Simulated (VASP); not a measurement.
ReSe2, 3 atoms in the cell. The cell holds a slab with vacuum, 3 atoms: a = 3.351 Å, b = 3.351 Å, c = 32.000 Å, α = 90.00°, β = 90.00°, γ = 120.00°. The cell was built by a generator and needn't be a form met in nature. The cell isn't the ideal one: biaxial strain +0.070, atoms relaxed.

```yaml
Program: VASP 6.6.1
Task: relaxation of the atoms
Functional: PBE
Dispersion: D3(BJ)
Potentials_or_basis: VASP PAW PBE potentials, release 64 (Re, Se)
Cutoff: 520 eV
k_mesh: 15 × 15 × 1
Occupations: gaussian, width 0.1 eV
Spin: no spin polarisation
Dipole_correction: yes
Further_INCAR_settings: ALGO = Fast; EDIFF = 1e-07; IBRION = 2; EDIFFG = -0.01; NSW = 60
```

Potentials or basis: VASP PAW PBE potentials, release 64 (Re, Se).

Command:

```sh
$ cat potpaw_PBE.64/Re/POTCAR potpaw_PBE.64/Se/POTCAR > POTCAR
$ mpirun -np 1 vasp_std > vasp.out
```

Hardware: 1 thread of Intel(R) Xeon(R) 6975P-C (Granite Rapids), on a shared host.

**Question.** How long does it take, and how much memory?

**Answer.** Run time: 5.8 min on 1 thread of Intel(R) Xeon(R) 6975P-C (Granite Rapids), with other jobs on the host, peak memory 0.57 GiB. Counts: scf iterations 63, k points 27, ion steps 4.
